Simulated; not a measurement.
All numbers below come from DFT PBE, scalar-relativistic, plane waves, PAW. Settings: cutoff 420 eV, Γ-centred meshes spaced at most about 0.3 Å⁻¹, and about 0.25 Å⁻¹ or finer for metals (2π included), Gaussian smearing. Collinear spin in cells that started with moments and kept them past the coarse steps, no spin elsewhere.

Temperature and zero-point effects are left out.

Compare these two cells of Ti3Ge2, each relaxed at this level.

A. (site moments under 0.1 μB)

```cif
data_structure
_symmetry_space_group_name_H-M 'R-3m:H'
_symmetry_Int_Tables_number 166
_cell_length_a 4.6288
_cell_length_b 4.6288
_cell_length_c 13.3658
_cell_angle_alpha 90.000
_cell_angle_beta 90.000
_cell_angle_gamma 120.000
_cell_volume 248.00
loop_
_atom_site_label
_atom_site_type_symbol
_atom_site_symmetry_multiplicity
_atom_site_Wyckoff_symbol
_atom_site_fract_x
_atom_site_fract_y
_atom_site_fract_z
_atom_site_occupancy
Ti1 Ti 3 a 0.00000 0.00000 0.00000 1
Ti2 Ti 6 c 0.66667 0.33333 0.72866 1
Ge1 Ge 6 c 0.00000 0.00000 0.79555 1
```

B. (no spin)

```cif
data_structure
_symmetry_space_group_name_H-M 'Pn-3m:1'
_symmetry_Int_Tables_number 224
_cell_length_a 5.9701
_cell_length_b 5.9701
_cell_length_c 5.9701
_cell_angle_alpha 90.000
_cell_angle_beta 90.000
_cell_angle_gamma 90.000
_cell_volume 212.79
loop_
_atom_site_label
_atom_site_type_symbol
_atom_site_symmetry_multiplicity
_atom_site_Wyckoff_symbol
_atom_site_fract_x
_atom_site_fract_y
_atom_site_fract_z
_atom_site_occupancy
Ti1 Ti 6 d 0.00000 0.50000 0.50000 1
Ge1 Ge 4 b 0.25000 0.25000 0.25000 1
```

Question: Which would you expect to be lower, and how large is the difference?

Answer: A is lower, by 146 meV/atom. A has Ti and Ge ordered on bcc sites, space group R-3m (No. 166), 16.5 Å³/atom and no gap on its mesh; B has space group Pn-3m (No. 224), 21.3 Å³/atom and no gap. Counting Ge atoms around Ti (those within 1.25 times the shortest such distance or 1.15 times the sum of covalent radii, 1.27 where that leaves under three; a plus sign parts nearer from farther groups; a slash parts the counts of unlike sites), A has Ti 1+3/2+6 and B has Ti 4. The denser one is the lower, and pressure would at first widen the difference. Both come from invented guesses. A third cell relaxed alike, in P-3m1, lies 199 meV/atom below the lower of the two.

Cells relaxed within their symmetry can be saddle points.

Run times: 3 of the runs behind this (PBE cell relaxation; inputs of 5 to 10 atoms) took 3.1 to 14 min of wall time each, on one thread of AMD EPYC (Zen 3). Launch command: `dft run input.yaml --threads 1 --pin off --max-ram 2560MiB --backend cpu --events-out ev --progress --plain --runs-dir out`. The hosts were shared with other jobs. The program was a development build.
